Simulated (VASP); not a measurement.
# Rb (Pm-3m) in VASP: a series of runs

Runs on Rb. Level: PBE. Tasks: single point.

All numbers are computed with VASP 6.6.1; they aren't measurements. Logs are shortened: lines on timing, memory, paths and dates and some standing lists are left out, and cuts for length are marked.

## 1. The crystal as given

The structure is cubic, space group Pm-3m (No. 221). Conventional cell: a = 4.625 Å, b = 4.625 Å, c = 4.625 Å, α = 90.00°, β = 90.00°, γ = 90.00°.

This isn't the form of Rb at room conditions, which is bcc.

## 2. Single point, PBE

INCAR reads:

```
SYSTEM = Rb
ALGO = Normal
EDIFF = 1E-6
ENCUT = 520
GGA = PE
ISIF = 2
ISMEAR = -1
LASPH = .TRUE.
LCHARG = .TRUE.
LELF = .TRUE.
LREAL = .FALSE.
LVHAR = .TRUE.
LWAVE = .FALSE.
NBANDS = 10
NELM = 100
PREC = Accurate
SIGMA = 0.08
```

KPOINTS reads:

```
k-points
0
G
  10 10 10
  0 0 0
```

POSCAR reads:

```
Rb
1.0
    4.6246684157      0.0000000000      0.0000000000
    0.0000000000      4.6246684157      0.0000000000
    0.0000000000      0.0000000000      4.6246684157
Rb
1
Direct
    0.0000000000      0.0000000000      0.0000000000
```

Potentials or basis: VASP PAW PBE potentials, release 64 (Rb_sv).

The run is started by

```
cat potpaw_PBE.64/Rb_sv/POTCAR > POTCAR
mpirun -np 1 vasp_std > vasp.out
```

OUTCAR:

```text
SYSTEM = Rb
   EDIFF = 1E-6
   ENCUT = 520
   GGA = PE
   ISIF = 2
   ISMEAR = -1
   LASPH = .TRUE.
   LREAL = .FALSE.
   NELM = 100
   PREC = Accurate

 ion  position               nearest neighbor table
   1  0.000  0.000  0.000-

  LATTYP: Found a simple cubic cell.
 ALAT       =     4.6246684157

  Lattice vectors:

 A1 = (   4.6246684157,   0.0000000000,   0.0000000000)
 A2 = (   0.0000000000,   4.6246684157,   0.0000000000)
 A3 = (   0.0000000000,   0.0000000000,   4.6246684157)

Analysis of symmetry for initial positions (statically):
=====================================================================
 Subroutine PRICEL returns:
 Original cell was already a primitive cell.

 Routine SETGRP: Setting up the symmetry group for a
 simple cubic supercell.

 Subroutine GETGRP returns: Found 48 space group operations
 (whereof 48 operations were pure point group operations)
 out of a pool of 48 trial point group operations.

The static configuration has the point symmetry O_h .

Analysis of symmetry for dynamics (positions and initial velocities):
=====================================================================
 Subroutine PRICEL returns:
 Original cell was already a primitive cell.

 Routine SETGRP: Setting up the symmetry group for a
 simple cubic supercell.

 Subroutine GETGRP returns: Found 48 space group operations
 (whereof 48 operations were pure point group operations)
 out of a pool of 48 trial point group operations.

The dynamic configuration has the point symmetry O_h .

 Subroutine INISYM returns: Found 48 space group operations
 (whereof 48 operations are pure point group operations),
 and found     1 'primitive' translations

----------------------------------------------------------------------------------------

                                     Primitive cell

  volume of cell :      98.9104

  direct lattice vectors                    reciprocal lattice vectors
     4.624668416  0.000000000  0.000000000     0.216231719  0.000000000  0.000000000
     0.000000000  4.624668416  0.000000000     0.000000000  0.216231719  0.000000000
     0.000000000  0.000000000  4.624668416     0.000000000  0.000000000  0.216231719

  length of vectors
     4.624668416  4.624668416  4.624668416     0.216231719  0.216231719  0.216231719

  position of ions in fractional coordinates (direct lattice)
     0.000000000  0.000000000  0.000000000

  ion indices of the primitive-cell ions
   primitive index   ion index
                 1           1

----------------------------------------------------------------------------------------

 KPOINTS: k-points

Automatic generation of k-mesh.
 Grid dimensions read from file:
 generate k-points for:   10   10   10

 Generating k-lattice:

  Cartesian coordinates                     Fractional coordinates (reciprocal lattice)
     0.021623172  0.000000000  0.000000000     0.100000000  0.000000000  0.000000000
     0.000000000  0.021623172  0.000000000     0.000000000  0.100000000  0.000000000
     0.000000000  0.000000000  0.021623172     0.000000000  0.000000000  0.100000000

  Length of vectors
     0.021623172  0.021623172  0.021623172

  Shift w.r.t. Gamma in fractional coordinates (k-lattice)
     0.000000000  0.000000000  0.000000000

 Subroutine IBZKPT returns following result:
 ===========================================

 Found     56 irreducible k-points:

 Following reciprocal coordinates:
            Coordinates               Weight
  0.000000  0.000000  0.000000      1.000000
  0.100000  0.000000  0.000000      6.000000
  0.200000  0.000000  0.000000      6.000000
  0.300000  0.000000  0.000000      6.000000
  0.400000  0.000000  0.000000      6.000000
  0.500000  0.000000  0.000000      3.000000
[... 16 lines left out ...]
  0.200000  0.100000  0.100000     24.000000
  0.300000  0.100000  0.100000     24.000000
 [... further k-points ...]
   k-points           NKPTS =     56   k-points in BZ     NKDIM =     56   number of bands    NBANDS=     10
   number of dos      NEDOS =    301   number of ions     NIONS =      1
   total plane-waves  NPLWV =  46656
   dimension x,y,z NGX =    36 NGY =   36 NGZ =   36
   dimension x,y,z NGXF=    72 NGYF=   72 NGZF=   72
   ions per type =               1
   NGX,Y,Z   is equivalent  to a cutoff of  12.94, 12.94, 12.94 a.u.
   NGXF,Y,Z  is equivalent  to a cutoff of  25.88, 25.88, 25.88 a.u.
 SYSTEM =  Rb
   PREC   = accura    normal or accurate (medium, high low for compatibility)
   ISTART =      0    job   : 0-new  1-cont  2-samecut
   ICHARG =      2    charge: 1-file 2-atom 10-const
   ISPIN  =      1    spin polarized calculation?
   LNONCOLLINEAR =      F non collinear calculations
   LSORBIT =      F    spin-orbit coupling
   LASPH  =      T    aspherical Exc in radial PAW
   ENCUT  =  520.0 eV  38.22 Ry    6.18 a.u.   8.60  8.60  8.60*2*pi/ulx,y,z
   NELM   =    100;   NELMIN=  2; NELMDL= -5     # of ELM steps
   EDIFF  = 0.1E-05   stopping-criterion for ELM
   LREAL  =      F    real-space projection
   EDIFFG = 0.1E-04   stopping-criterion for IOM
   NSW    =      0    number of steps for IOM
   IBRION =     -1    ionic relax: 0-MD 1-quasi-New 2-CG
   NFREE  =      0    steps in history (QN), initial steepest desc. (CG)
   ISIF   =      2    stress and relaxation
   ISYM   =      2    0-nonsym 1-usesym 2-fastsym
   POTIM  = 0.5000    time-step for ionic-motion
   TEBEG  =    0.0;   TEEND  =   0.0 temperature during run
   PSTRESS=    0.0 pullay stress
   NELECT =       9.0000    total number of electrons
   NUPDOWN=      -1.0000    fix difference up-down
   EMIN   =  10.00;   EMAX   =-10.00  energy-range for DOS
   EFERMI =   0.00;   METHOD = LEGACY
   ISMEAR =    -1;   SIGMA  =   0.08  broadening in eV -4-tet -1-fermi 0-gaus
   EFERMI_NEDOS =   21; number of points for ismear=-14 and -15
   IALGO  =     38    algorithm
   IMIX   =      4    mixing-type and parameters
     AMIX     =   0.40;   BMIX     =  1.00
     AMIX_MAG =   1.60;   BMIX_MAG =  1.00
  volume/ion in A,a.u.               =      98.91       667.48
  Fermi-wavevector in a.u.,A,eV,Ry     =   0.736334  1.391470  7.376920  0.542188
  Thomas-Fermi vector in A             =   1.829749
   LORBIT       =      0    0 simple, 1 ext, 2 COOP (PROOUT), +10 PAW based schemes
   GGA     = PE    functional components
[... 5 lines left out ...]
 non-spin polarized calculation
  energy-cutoff  :      520.00
  volume of cell :       98.91
 maximum number of plane-waves:      2685
 NGX is ok and might be reduce to    36
   NGX = 17   NGY = 17   NGZ = 17

 number of electron       9.0000000 magnetization

 Free energy of the ion-electron system (eV)
  ---------------------------------------------------
  ext. energy  EPLUGINS =         0.00000000
  ---------------------------------------------------
  free energy    TOTEN  =        -0.85113826 eV

  energy without entropy =       -0.83312992  energy(sigma->0) =       -0.84213409

 E-fermi :  -0.1378     XC(G=0):  -5.2569

 val. band max:       -0.2077247829   @ k =   0.5000   0.1000   0.0000
 cond. band min:      -0.1351046491   @ k =   0.4000   0.2000   0.2000
 fundamental gap:      0.0726201339
 Fermi energy:        -0.1377521285

 k-point     1 :       0.0000    0.0000    0.0000
  band No.  band energies     occupation
      1     -29.2289      2.00000
      2     -13.2613      2.00000
      3     -13.2613      2.00000
      4     -13.2613      2.00000
      5      -2.0120      2.00000
      6       2.1826      0.00000
      7       2.1826      0.00000
      8       5.5219      0.00000
      9       5.5219      0.00000
     10       5.5241      0.00000

 k-point     2 :       0.1000    0.0000    0.0000
  band No.  band energies     occupation
      1     -29.2285      2.00000
      2     -13.2727      2.00000
      3     -13.2604      2.00000
      4     -13.2604      2.00000
      5      -1.9248      2.00000
      6       2.1333      0.00000
      7       2.2256      0.00000
      8       5.0539      0.00000
      9       5.0539      0.00000
     10       5.1466      0.00000

 k-point     3 :       0.2000    0.0000    0.0000
  band No.  band energies     occupation
      1     -29.2274      2.00000
      2     -13.3023      2.00000
      3     -13.2578      2.00000
      4     -13.2578      2.00000
      5      -1.6701      2.00000
      6       1.8849      0.00000
      7       2.3467      0.00000
      8       4.5892      0.00000
      9       4.5892      0.00000
     10       4.8361      0.00000

 k-point     4 :       0.3000    0.0000    0.0000
  band No.  band energies     occupation
      1     -29.2261      2.00000
      2     -13.3385      2.00000
      3     -13.2547      2.00000
      4     -13.2547      2.00000
      5      -1.2672      2.00000
      6       1.3504      0.00000
      7       2.5181      0.00000
      8       4.2284      0.00000
      9       4.2284      0.00000
     10       5.0487      0.00000
[... 222 lines left out ...]
 k-point    22 :       0.1000    0.1000    0.1000
  band No.  band energies     occupation
      1     -29.2277      2.00000
      2     -13.2718      2.00000
      3     -13.2702      2.00000
      4     -13.2702      2.00000
      5      -1.7518      2.00000
      6       2.1922      0.00000
      7       2.1922      0.00000
      8       4.1885      0.00000
      9       4.9584      0.00000
     10       4.9584      0.00000

 k-point    23 :       0.2000    0.1000    0.1000
  band No.  band energies     occupation
      1     -29.2266      2.00000
      2     -13.3001      2.00000
      3     -13.2685      2.00000
      4     -13.2676      2.00000
      5      -1.5000      2.00000
      6       1.9899      0.00000
      7       2.3147      0.00000
      8       3.8467      0.00000
      9       4.4255      0.00000
     10       5.0531      0.00000

 k-point    24 :       0.3000    0.1000    0.1000
  band No.  band energies     occupation
      1     -29.2253      2.00000
      2     -13.3360      2.00000
      3     -13.2653      2.00000
      4     -13.2644      2.00000
      5      -1.1014      1.99999
      6       1.4617      0.00000
      7       2.4996      0.00000
      8       3.8244      0.00000
      9       3.9763      0.00000
     10       5.1679      0.00000

 [... further k-points ...]

------------------------ aborting loop because EDIFF is reached ----------------------------------------

  FORCE on cell =-STRESS in cart. coord.  units (eV):
  Direction    XX          YY          ZZ          XY          YZ          ZX
  --------------------------------------------------------------------------------------
  -------------------------------------------------------------------------------------
  Total        0.0023159      0.0023159      0.0023159      0.0000000     -0.0000000      0.0000000
  in kB        0.0375143      0.0375143      0.0375143      0.0000000     -0.0000000      0.0000000
  external PRESSURE =       0.0375143 kB  Pullay stress =       0.0000000 kB

 VOLUME and BASIS-vectors are now :
 -----------------------------------------------------------------------------
  energy-cutoff  :      520.00
  volume of cell :       98.91
      direct lattice vectors                 reciprocal lattice vectors
     4.624668416  0.000000000  0.000000000     0.216231719  0.000000000  0.000000000
     0.000000000  4.624668416  0.000000000     0.000000000  0.216231719  0.000000000
     0.000000000  0.000000000  4.624668416     0.000000000  0.000000000  0.216231719

 POSITION                                       TOTAL-FORCE (eV/Angst)
 -----------------------------------------------------------------------------------
      0.00000      0.00000      0.00000         0.000000      0.000000      0.000000
 -----------------------------------------------------------------------------------
    total drift:                                0.000000      0.000000     -0.000000

  FREE ENERGIE OF THE ION-ELECTRON SYSTEM (eV)
  ---------------------------------------------------
  free  energy   TOTEN  =        -0.8511382636 eV

  energy  without entropy=       -0.8331299235  energy(sigma->0) =       -0.84213409
```

Wall time 56 s (1 thread of Intel Xeon Platinum 8175M at 2.50GHz (Skylake/Cascade Lake), shared host); peak memory 0.22 GiB.

Results:

| Property | Result |
| --- | --- |
| Free energy | -0.8511 eV |
| Pressure | 0.0 GPa |
| Band gap on the k mesh | none (metal or under the smearing width) |

Levels at points of the mesh, in eV from the Fermi level:
| k point | band 1 | band 2 | band 3 | band 4 | band 5 | band 6 | band 7 | band 8 |
| --- | --- | --- | --- | --- | --- | --- | --- | --- |
| (0.00, 0.00, 0.00) | -29.09 | -13.12 | -13.12 | -13.12 | -1.87 | 2.32 | 2.32 | 5.66 |
| (0.50, 0.00, 0.00) | -29.09 | -13.24 | -13.11 | -13.11 | -0.17 | 0.31 | 2.89 | 4.06 |
| (0.50, 0.50, 0.00) | -29.08 | -13.23 | -13.23 | -13.10 | 0.83 | 1.64 | 2.07 | 2.07 |
| (0.50, 0.50, 0.50) | -29.08 | -13.21 | -13.21 | -13.21 | 1.82 | 1.82 | 1.82 | 3.62 |

## 3. Single point, PBE (volume scaled by 0.96)

INCAR reads:

```
SYSTEM = Rb
  ALGO = Normal
  EDIFF = 1E-7
  ENCUT = 520
  GGA = PE
  ISIF = 2
  ISMEAR = -1
  LASPH = .True.
  LCHARG = .True.
  LELF = .True.
  LREAL = .False.
  LVHAR = .True.
  LWAVE = .False.
  NBANDS = 10
  NELM = 100
  PREC = Accurate
  SIGMA = 0.08
```

KPOINTS reads:

```
k-points
0
Gamma
  10 10 10
  0 0 0
```

POSCAR reads:

```
Rb
1.0
    4.5621652346      0.0000000000      0.0000000000
    0.0000000000      4.5621652346      0.0000000000
    0.0000000000      0.0000000000      4.5621652346
Rb
1
Direct
    0.0000000000      0.0000000000      0.0000000000
```

Potentials or basis: VASP PAW PBE potentials, release 64 (Rb_sv).

The run is started by

```
cat potpaw_PBE.64/Rb_sv/POTCAR > POTCAR
mpirun -np 1 vasp_std > vasp.out
```

It took 77 s on 1 thread of Intel Xeon Platinum 8175M at 2.50GHz (Skylake/Cascade Lake), shared host; peak memory 0.22 GiB.

The run converged. Its results:

| Item | Value |
| --- | --- |
| Free energy | -0.8499 eV |
| Pressure | 0.1 GPa |
| Band gap on the k mesh | none (metal or under the smearing width) |

Levels at points of the mesh, in eV from the Fermi level:
```tsv
k point	band 1	band 2	band 3	band 4	band 5	band 6	band 7	band 8
(0.00, 0.00, 0.00)	-29.08	-13.11	-13.11	-13.11	-1.93	2.32	2.32	5.81
(0.50, 0.00, 0.00)	-29.08	-13.24	-13.10	-13.10	-0.17	0.31	2.90	4.11
(0.50, 0.50, 0.00)	-29.07	-13.22	-13.22	-13.09	0.79	1.69	2.14	2.14
(0.50, 0.50, 0.50)	-29.07	-13.21	-13.21	-13.21	1.80	1.80	1.80	3.66
```
